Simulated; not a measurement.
All numbers below come from an electronic-structure code, DFT PBE, scalar-relativistic, plane waves, PAW. All cells share a 420 eV cutoff and Γ-centred k meshes spaced at most about 0.3 Å⁻¹ (about 0.25 or finer for metals, 2π included). No spin polarisation in the final relaxations.

All energies are static (0 K, no zero-point motion).

Compare these two cells of Al₄Ni₃Pd, each relaxed at this level.

A. Space group P4/mmm (No. 123), tetragonal, a = 5.889 Å, c = 2.941 Å. Al is surrounded by 6 Ni at 2.49–2.55 Å, 2 Pd at 2.61 Å and 6 Al at 2.83–3.06 Å; around Ni on a site of symmetry mmm lie 8 Al at 2.55 Å, 4 Ni at 2.94 Å and 2 Pd at 2.94 Å; Ni on a site of symmetry 4/mmm has 8 Al at 2.49 Å and 6 Ni at 2.94 Å; around Pd lie 8 Al at 2.61 Å, 2 Pd at 2.94 Å and 4 Ni at 2.94 Å.

B. Space group P4/mmm (No. 123), tetragonal, a = 2.926 Å, c = 11.897 Å. Around Al on its first site lie 4 Ni at 2.51 Å, 4 Pd at 2.66 Å and 5 Al at 2.85–2.93 Å; around Al on its second site lie 8 Ni at 2.51 Å and 6 Al at 2.85–2.93 Å; around Ni on a site of symmetry 4mm lie 8 Al at 2.51 Å, 5 Ni at 2.85–2.93 Å and 1 Pd at 3.10 Å; around Ni on a site of symmetry 4/mmm lie 8 Al at 2.51 Å and 6 Ni at 2.85–2.93 Å; Pd is surrounded by 8 Al at 2.66 Å, 4 Pd at 2.93 Å and 2 Ni at 3.10 Å.

Problem. Which form is favoured at zero pressure, and by what margin per atom?

Solution. B is lower, by 9 meV/atom. A has space group P4/mmm (No. 123), 12.8 Å³/atom and no gap on its mesh; B has space group P4/mmm (No. 123), 12.7 Å³/atom and no gap. Counting all near atoms (those within 1.25 times the shortest distance at each site; a plus sign parts nearer from farther groups; a slash parts the counts of unlike sites), A has Al 14, Ni 8+6, Pd 8+6 and B has Al 13/8+6, Ni 8+6, Pd 8+6. Both come from invented guesses.

The k mesh leaves some 4 meV/atom of noise in the energy of each metallic cell. Trial moments died out on the coarse mesh in P4/mmm; another magnetic start might hold. Cells relaxed within their symmetry can be saddle points.

Wall time of the runs with 8 atoms in the input, where recorded: PBE single point (2 runs), 22 to 27 s each; PBE cell relaxation (2 runs), 1.7 min each. They ran on one thread of Intel Xeon Platinum 8488C (Sapphire Rapids). Launch command: `dft run input.yaml --threads 1 --pin off --max-ram 2560MiB --backend cpu --events-out ev --progress --plain --runs-dir out`. This isn't a like-for-like benchmark. The hosts were shared, and the program was a development build.
